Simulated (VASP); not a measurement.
# Ga2HN2 in VASP: a series of runs

Runs on Ga2HN2. Level: LDA. Tasks: single point.

Program: VASP 6.6.1. These are calculated values, not measurements. Logs are shortened: lines on timing, memory, paths and dates and some standing lists are left out, and cuts for length are marked.

**1. Starting point**

The cell holds a slab with vacuum, 20 atoms: a = 3.189 Å, b = 5.185 Å, c = 25.206 Å, α = 90.00°, β = 90.00°, γ = 90.00°.

The cell was built by a generator and needn't be a form met in nature.

**2. Single point, LDA**

Contents of INCAR:

```
PREC = Accurate ; ENCUT = 520
EDIFF = 1E-6 ; ISMEAR = 0
SIGMA = 0.01 ; LREAL = Auto
LASPH = True ; NELM = 100
ALGO = Fast ; ISIF = 2
LWAVE = False ; LCHARG = False
LDIPOL = True ; IDIPOL = 3
DIPOL = 0.5 0.5 0.497 ; NBANDS = 90
```

Contents of KPOINTS:

```
regular mesh
0
Gamma
  6 4 1
```

Contents of POSCAR:

```
Ga2HN2
1.0
    3.1890000000      0.0000000000      0.0000000000
    0.0000000000      5.1850000000      0.0000000000
    0.0000000000      0.0000000000     25.2058500422
N Ga H
8 8 4
Direct
    1.0000000000      0.1319398379      0.3199546905
    0.5000000000      0.6230000000      0.3539093103
    0.5000000000      0.1247255679      0.4256901102
    0.0000000000      0.6245911133      0.4612134296
    1.0000000000      0.1244643203      0.5334792272
    0.5000000000      0.6246934073      0.5687594150
    0.5000000000      0.1245539743      0.6410965149
    0.0000000000      0.6308514438      0.6741319149
    1.0000000000      0.5119395386      0.3156906463
    0.5000000000      0.0000000000      0.3539093103
    0.5000000000      0.5006093466      0.4256103963
    0.0000000000     -0.0002262038      0.4613815862
    1.0000000000      0.4998014273      0.5331829197
    0.5000000000      0.0004381729      0.5692393788
    0.5000000000      0.4966014718      0.6402020584
    0.0000000000      0.0102122239      0.6790979267
    1.0000000000      0.0632646180      0.2815819217
    1.0000000000      0.6048229656      0.2567223263
    0.0000000000      0.1013088070      0.7381668232
    0.0000000000      0.5617743376      0.7124825792
```

Potentials or basis: VASP PAW LDA potentials, release 64 (N, Ga_d, H).

Started as:

```sh
$ cat potpaw_LDA.64/N/POTCAR potpaw_LDA.64/Ga_d/POTCAR potpaw_LDA.64/H/POTCAR > POTCAR
$ mpirun -np 1 vasp_std > vasp.out
```

OUTCAR:

```text
PREC = Accurate
   ENCUT = 520
   EDIFF = 1E-6
   ISMEAR = 0
   LREAL = Auto
   LASPH = True
   NELM = 100
   ISIF = 2

 ion  position               nearest neighbor table
   1  0.000  0.132  0.320-  17 1.03  10 1.93  10 1.93   9 1.97
   2  0.500  0.623  0.354-  11 1.92   9 1.95   9 1.95  10 1.95
   3  0.500  0.125  0.426-  10 1.92  12 1.94  12 1.94  11 1.95
   4  0.000  0.625  0.461-  13 1.93  11 1.94  11 1.94  12 1.95
   5  0.000  0.124  0.533-  12 1.93  14 1.94  14 1.94  13 1.95
   6  0.500  0.625  0.569-  15 1.92  13 1.94  13 1.94  14 1.95
[... 8 lines left out ...]
  15  0.500  0.497  0.640-   6 1.92   7 1.93   8 1.94   8 1.94
  16  0.000  0.010  0.679-  19 1.56   7 1.95   7 1.95   8 1.97
  17  0.000  0.063  0.282-   1 1.03
  18  0.000  0.605  0.257-   9 1.56
  19  0.000  0.101  0.738-  16 1.56
  20  0.000  0.562  0.712-   8 1.03

  LATTYP: Found a simple orthorhombic cell.
 ALAT       =     3.1890000000
 B/A-ratio  =     1.6259015365
 C/A-ratio  =     7.9039981318

  Lattice vectors:

 A1 = (   3.1890000000,   0.0000000000,   0.0000000000)
 A2 = (   0.0000000000,   5.1850000000,   0.0000000000)
 A3 = (   0.0000000000,   0.0000000000,  25.2058500422)

Analysis of symmetry for initial positions (statically):
=====================================================================
 Subroutine PRICEL returns:
 Original cell was already a primitive cell.

 Routine SETGRP: Setting up the symmetry group for a
 simple orthorhombic supercell.

 Subroutine GETGRP returns: Found  2 space group operations
 (whereof  2 operations were pure point group operations)
 out of a pool of  8 trial point group operations.

The static configuration has the point symmetry C_1h.

Analysis of symmetry for dynamics (positions and initial velocities):
=====================================================================
 Subroutine PRICEL returns:
 Original cell was already a primitive cell.

 Routine SETGRP: Setting up the symmetry group for a
 simple orthorhombic supercell.

 Subroutine GETGRP returns: Found  2 space group operations
 (whereof  2 operations were pure point group operations)
 out of a pool of  8 trial point group operations.

The dynamic configuration has the point symmetry C_1h.

 Subroutine INISYM returns: Found  2 space group operations
 (whereof  2 operations are pure point group operations),
 and found     1 'primitive' translations

----------------------------------------------------------------------------------------

                                     Primitive cell

  volume of cell :     416.7778

  direct lattice vectors                    reciprocal lattice vectors
     3.189000000  0.000000000  0.000000000     0.313577924  0.000000000  0.000000000
     0.000000000  5.185000000  0.000000000     0.000000000  0.192864031  0.000000000
     0.000000000  0.000000000 25.205850042     0.000000000  0.000000000  0.039673330

  length of vectors
     3.189000000  5.185000000 25.205850042     0.313577924  0.192864031  0.039673330

  position of ions in fractional coordinates (direct lattice)
     0.000000000  0.131939838  0.319954690
     0.500000000  0.623000000  0.353909310
     0.500000000  0.124725568  0.425690110
     0.000000000  0.624591113  0.461213430
     0.000000000  0.124464320  0.533479227
     0.500000000  0.624693407  0.568759415
[... 12 lines left out ...]
     0.000000000  0.101308807  0.738166823
     0.000000000  0.561774338  0.712482579

  ion indices of the primitive-cell ions
   primitive index   ion index
                 1           1
                 2           2
                 3           3
                 4           4
                 5           5
                 6           6
[... 12 lines left out ...]
                19          19
                20          20

----------------------------------------------------------------------------------------

 KPOINTS: regular mesh

Automatic generation of k-mesh.
 Grid dimensions read from file:
 generate k-points for:    6    4    1

 Generating k-lattice:

  Cartesian coordinates                     Fractional coordinates (reciprocal lattice)
     0.052262987  0.000000000  0.000000000     0.166666667  0.000000000  0.000000000
     0.000000000  0.048216008  0.000000000     0.000000000  0.250000000  0.000000000
     0.000000000  0.000000000  0.039673330     0.000000000  0.000000000  1.000000000

  Length of vectors
     0.052262987  0.048216008  0.039673330

  Shift w.r.t. Gamma in fractional coordinates (k-lattice)
     0.000000000  0.000000000  0.000000000

 Subroutine IBZKPT returns following result:
 ===========================================

 Found     12 irreducible k-points:

 Following reciprocal coordinates:
            Coordinates               Weight
  0.000000  0.000000  0.000000      1.000000
  0.166667  0.000000  0.000000      2.000000
  0.333333  0.000000  0.000000      2.000000
  0.500000  0.000000  0.000000      1.000000
  0.000000  0.250000  0.000000      2.000000
  0.166667  0.250000  0.000000      4.000000
  0.333333  0.250000  0.000000      4.000000
  0.500000  0.250000  0.000000      2.000000
  0.000000  0.500000  0.000000      1.000000
  0.166667  0.500000  0.000000      2.000000
  0.333333  0.500000  0.000000      2.000000
  0.500000  0.500000  0.000000      1.000000
   k-points           NKPTS =     12   k-points in BZ     NKDIM =     12   number of bands    NBANDS=     90
   number of dos      NEDOS =    301   number of ions     NIONS =     20
   total plane-waves  NPLWV = 184320
   dimension x,y,z NGX =    24 NGY =   40 NGZ =  192
   dimension x,y,z NGXF=    48 NGYF=   80 NGZF=  384
   ions per type =               8   8   4
   NGX,Y,Z   is equivalent  to a cutoff of  12.51, 12.83, 12.66 a.u.
   NGXF,Y,Z  is equivalent  to a cutoff of  25.02, 25.65, 25.33 a.u.
 SYSTEM =  unknown system
   PREC   = accura    normal or accurate (medium, high low for compatibility)
   ISTART =      0    job   : 0-new  1-cont  2-samecut
   ICHARG =      2    charge: 1-file 2-atom 10-const
   ISPIN  =      1    spin polarized calculation?
   LNONCOLLINEAR =      F non collinear calculations
   LSORBIT =      F    spin-orbit coupling
   LASPH  =      T    aspherical Exc in radial PAW
   ENCUT  =  520.0 eV  38.22 Ry    6.18 a.u.   5.93  9.64 46.87*2*pi/ulx,y,z
   NELM   =    100;   NELMIN=  2; NELMDL= -5     # of ELM steps
   EDIFF  = 0.1E-05   stopping-criterion for ELM
   LREAL  =      T    real-space projection
   EDIFFG = 0.1E-04   stopping-criterion for IOM
   NSW    =      0    number of steps for IOM
   IBRION =     -1    ionic relax: 0-MD 1-quasi-New 2-CG
   NFREE  =      0    steps in history (QN), initial steepest desc. (CG)
   ISIF   =      2    stress and relaxation
   ISYM   =      2    0-nonsym 1-usesym 2-fastsym
   POTIM  = 0.5000    time-step for ionic-motion
   TEBEG  =    0.0;   TEEND  =   0.0 temperature during run
   PSTRESS=    0.0 pullay stress
   NELECT =     148.0000    total number of electrons
   NUPDOWN=      -1.0000    fix difference up-down
   EMIN   =  10.00;   EMAX   =-10.00  energy-range for DOS
   EFERMI =   0.00;   METHOD = LEGACY
   ISMEAR =     0;   SIGMA  =   0.01  broadening in eV -4-tet -1-fermi 0-gaus
   EFERMI_NEDOS =   21; number of points for ismear=-14 and -15
   IALGO  =     68    algorithm
   IMIX   =      4    mixing-type and parameters
     AMIX     =   0.40;   BMIX     =  1.00
     AMIX_MAG =   1.60;   BMIX_MAG =  1.00
  volume/ion in A,a.u.               =      20.84       140.63
  Fermi-wavevector in a.u.,A,eV,Ry     =   1.159295  2.190749 18.285744  1.343964
  Thomas-Fermi vector in A             =   2.295889
   LORBIT       =      0    0 simple, 1 ext, 2 COOP (PROOUT), +10 PAW based schemes
   GGA     = CA    functional components
   LHFCALC =     F    Hartree Fock is set to
   AEXX    =    0.0000 exact exchange contribution
   IVDW    =     0    specifies the selected vdW correction
   LEPSILON=     F    determine dielectric tensor
   LRPA    =     F    only Hartree local field effects (RPA)
 non-spin polarized calculation
 RMM-DIIS sequential band-by-band and
 Gauss-broadening in eV      SIGMA  =   0.01
  energy-cutoff  :      520.00
  volume of cell :      416.78
 maximum number of plane-waves:     11272
 NGX is ok and might be reduce to    24
   NGX = 11   NGY = 19   NGZ = 93

 dipolmoment           0.000000      0.000000     -0.000006 electrons x Angstroem

 number of electron     147.9999989 magnetization

 dipolmoment           0.000000      0.000000      0.003012 electrons x Angstroem

 Free energy of the ion-electron system (eV)
  ---------------------------------------------------
  ext. energy  EPLUGINS =         0.00000000
  ---------------------------------------------------
  free energy    TOTEN  =      -125.19623947 eV

  energy without entropy =     -125.19623947  energy(sigma->0) =     -125.19623947

 E-fermi :  -0.8925     XC(G=0):  -6.2760

 val. band max:       -0.9872537455   @ k =   0.0000   0.0000   0.0000
 cond. band min:       1.8980355132   @ k =   0.0000   0.0000   0.0000
 fundamental gap:      2.8852892588
 Fermi energy:        -0.8924608120

 k-point     1 :       0.0000    0.0000    0.0000
  band No.  band energies     occupation
      1     -16.8923      2.00000
      2     -16.8071      2.00000
      3     -16.4650      2.00000
      4     -16.1111      2.00000
      5     -15.8718      2.00000
      6     -15.8240      2.00000
[... 78 lines left out ...]
     85       5.1428      0.00000
     86       5.1932      0.00000

 k-point     2 :       0.1667    0.0000    0.0000
  band No.  band energies     occupation
      1     -16.7361      2.00000
      2     -16.6799      2.00000
      3     -16.3556      2.00000
      4     -16.0498      2.00000
      5     -15.8281      2.00000
      6     -15.7873      2.00000
[... 879 lines left out ...]
     85       6.2255      0.00000
     86       6.2948      0.00000

 k-point    12 :       0.5000    0.5000    0.0000
  band No.  band energies     occupation
      1     -16.3430      2.00000
      2     -16.2980      2.00000
      3     -15.8056      2.00000
      4     -15.8029      2.00000
      5     -15.7525      2.00000
      6     -15.7460      2.00000
[... 78 lines left out ...]
     85       6.7592      0.00000
     86       6.7922      0.00000
 [bands above 86 left out]

------------------------ aborting loop because EDIFF is reached ----------------------------------------

 vacuum level on the upper side and lower side of the slab       (xc-potential included)        -0.100        -0.135

  FORCE on cell =-STRESS in cart. coord.  units (eV):
  Direction    XX          YY          ZZ          XY          YZ          ZX
  --------------------------------------------------------------------------------------
  -------------------------------------------------------------------------------------
  Total       -4.0302128     -3.6692211      1.1564353      0.0000000     -0.0025414      0.0000000
  in kB      -15.4929432    -14.1052191      4.4455685      0.0000000     -0.0097695      0.0000000
  external PRESSURE =      -8.3841979 kB  Pullay stress =       0.0000000 kB

 VOLUME and BASIS-vectors are now :
 -----------------------------------------------------------------------------
  energy-cutoff  :      520.00
  volume of cell :      416.78
      direct lattice vectors                 reciprocal lattice vectors
     3.189000000  0.000000000  0.000000000     0.313577924  0.000000000  0.000000000
     0.000000000  5.185000000  0.000000000     0.000000000  0.192864031  0.000000000
     0.000000000  0.000000000 25.205850042     0.000000000  0.000000000  0.039673330

 POSITION                                       TOTAL-FORCE (eV/Angst)
 -----------------------------------------------------------------------------------
      0.00000      0.68411      8.06473         0.000000      0.013506      0.006881
      1.59450      3.23025      8.92059         0.000000      0.301611     -0.133964
      1.59450      0.64670     10.72988         0.000000      0.004654      0.007515
      0.00000      3.23850     11.62528         0.000000      0.002499     -0.003877
      0.00000      0.64535     13.44680         0.000000      0.002684      0.004672
      1.59450      3.23904     14.33606         0.000000      0.005146     -0.006691
[... 12 lines left out ...]
      0.00000      0.52529     18.60612         0.000000      0.005679      0.019068
      0.00000      2.91280     17.95873         0.000000     -0.022796      0.067381
 -----------------------------------------------------------------------------------
    total drift:                                0.000000     -0.001812     -0.005650

  FREE ENERGIE OF THE ION-ELECTRON SYSTEM (eV)
  ---------------------------------------------------
  free  energy   TOTEN  =      -125.1962394653 eV

  energy  without entropy=     -125.1962394653  energy(sigma->0) =     -125.19623947

 vacuum level on the upper side and lower side of the slab         4.922         4.888
```

Wall time 15 min (1 thread of Intel Xeon Platinum 8259CL at 2.50GHz (Skylake/Cascade Lake), shared host); peak memory 0.5 GiB.

Results:

| Property | Result |
| --- | --- |
| Free energy | -125.1962 eV |
| Largest force | 0.333 eV/Å |
| Band gap on the k mesh | 2.89 eV, direct |

Forces in eV/Å, atoms in the order of the input:
```
N    0.000  0.014  0.007
N    0.000  0.302 -0.134
N    0.000  0.005  0.008
N    0.000  0.002 -0.004
N    0.000  0.003  0.005
N    0.000  0.005 -0.007
N    0.000 -0.006  0.007
N    0.000  0.014 -0.007
Ga   0.000  0.012 -0.045
Ga   0.000 -0.309  0.123
Ga   0.000 -0.005  0.005
Ga   0.000 -0.003 -0.006
Ga   0.000 -0.004  0.006
Ga   0.000 -0.005 -0.005
Ga   0.000 -0.003  0.004
Ga   0.000  0.013  0.042
H    0.000 -0.022 -0.067
H    0.000  0.006 -0.018
H    0.000  0.006  0.019
H    0.000 -0.023  0.067
```

As with any semilocal functional, this LDA gap is likely too small.

**3. Single point, LDA**

Contents of INCAR:

```
ALGO = Fast
DIPOL = 0.5 0.5 0.471
EDIFF = 1E-6
ENCUT = 520
GGA = CA
IDIPOL = 3
ISIF = 2
ISMEAR = 0
LASPH = True
LCHARG = False
LDIPOL = True
LREAL = Auto
LWAVE = False
NBANDS = 88
NELM = 100
PREC = Accurate
SIGMA = 0.01
```

Contents of KPOINTS:

```
k-points
0
Gamma
  6 4 1
```

Contents of POSCAR:

```
Ga4HN4
1.0
    3.1890000000      0.0000000000      0.0000000000
    0.0000000000      5.1850000000      0.0000000000
    0.0000000000      0.0000000000     25.2058500422
N Ga H
8 8 2
Direct
    1.0000000000      0.1321207635      0.3200270643
    0.5000000000      0.6230000000      0.3539093103
    0.5000000000      0.1250335577      0.4257706239
    0.0000000000      0.6244440230      0.4611554743
    1.0000000000      0.1256354882      0.5335109076
    0.5000000000      0.6235748780      0.5685829254
    0.5000000000      0.1306002026      0.6418500292
    0.0000000000      0.6276937367      0.6741095554
    1.0000000000      0.5122065887      0.3157147492
    0.5000000000      0.0000000000      0.3539093103
    0.5000000000      0.5012712518      0.4257534764
    0.0000000000     -0.0010649296      0.4610356485
    1.0000000000      0.5026747597      0.5339221382
    0.5000000000     -0.0036683499      0.5672058496
    0.5000000000      0.5049070543      0.6444547236
    0.0000000000     -0.0282512444      0.6654798406
    1.0000000000      0.0632896024      0.2816599765
    1.0000000000      0.6046033606      0.2567135699
```

Potentials or basis: VASP PAW LDA potentials, release 64 (N, Ga_d, H).

Started as:

```sh
$ cat potpaw_LDA.64/N/POTCAR potpaw_LDA.64/Ga_d/POTCAR potpaw_LDA.64/H/POTCAR > POTCAR
$ mpirun -np 1 vasp_std > vasp.out
```

Wall time 12 min (1 thread of Intel Xeon Platinum 8488C (Sapphire Rapids), shared host); peak memory 0.49 GiB.

Results (log left out):

| Item | Value |
| --- | --- |
| Free energy | -116.4149 eV |
| Largest force | 0.339 eV/Å |
| Band gap on the k mesh | 1.95 eV, indirect (least direct gap 1.95 eV) |

Forces on the atoms (eV/Å):
```
N    0.000  0.012  0.006
N    0.000  0.311 -0.134
N    0.000  0.006  0.006
N    0.000  0.000 -0.002
N    0.000  0.010  0.001
N    0.000 -0.007  0.016
N    0.000  0.024 -0.003
N    0.000 -0.043  0.055
Ga   0.000  0.009 -0.043
Ga   0.000 -0.315  0.124
Ga   0.000 -0.007  0.004
Ga   0.000  0.001 -0.002
Ga   0.000 -0.007  0.003
Ga   0.000 -0.001  0.007
Ga   0.000 -0.012  0.000
Ga   0.000  0.034  0.047
H    0.000 -0.020 -0.063
H    0.000  0.007 -0.020
```

Levels at points of the mesh, in eV from the valence-band top:
| k point | band 71 | band 72 | band 73 | band 74 | band 75 | band 76 |
| --- | --- | --- | --- | --- | --- | --- |
| (0.00, 0.00, 0.00) | -0.31 | -0.08 | -0.01 | 1.95 | 3.16 | 4.19 |
| (0.50, 0.00, 0.00) | -1.31 | -1.16 | -0.42 | 3.43 | 4.89 | 5.48 |
| (0.00, 0.50, 0.00) | -0.94 | -0.55 | 0.00 | 3.07 | 3.66 | 4.23 |
| (0.50, 0.50, 0.00) | -1.78 | -1.40 | -0.31 | 3.16 | 4.41 | 4.61 |
